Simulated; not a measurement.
# Structure optimisation: rhenium, omega (AlB2-type)

All numbers below come from DFT, PBE, plane waves (420 eV) with PAW, scalar-relativistic.

k-point mesh 8×8×12, Fermi-Dirac smearing 0.1 eV, no spin polarisation. Cell and atoms relax.

Starting structure:

```
CELL_PARAMETERS angstrom
4.36469 0.00000 0.00000
-2.18234 3.77993 0.00000
0.00000 0.00000 2.67555
ATOMIC_POSITIONS crystal
Re 0.00000 0.00000 0.00000
Re 0.33333 0.66667 0.50000
Re 0.66667 0.33333 0.50000
```

Q: What cell does the relaxation end in?

A: P6/mmm with a = 4.380 Å, c = 2.744 Å (c/a = 0.627); 15.20 Å³ per atom against 14.71 at the start (3.3 %).

Q: How much energy does the relaxation gain?

A: 23.9 meV per atom.

The PBE relaxation behind this (3 atoms in its input) needed 32 s of wall time on one thread (processor not recorded). The program was a development build.
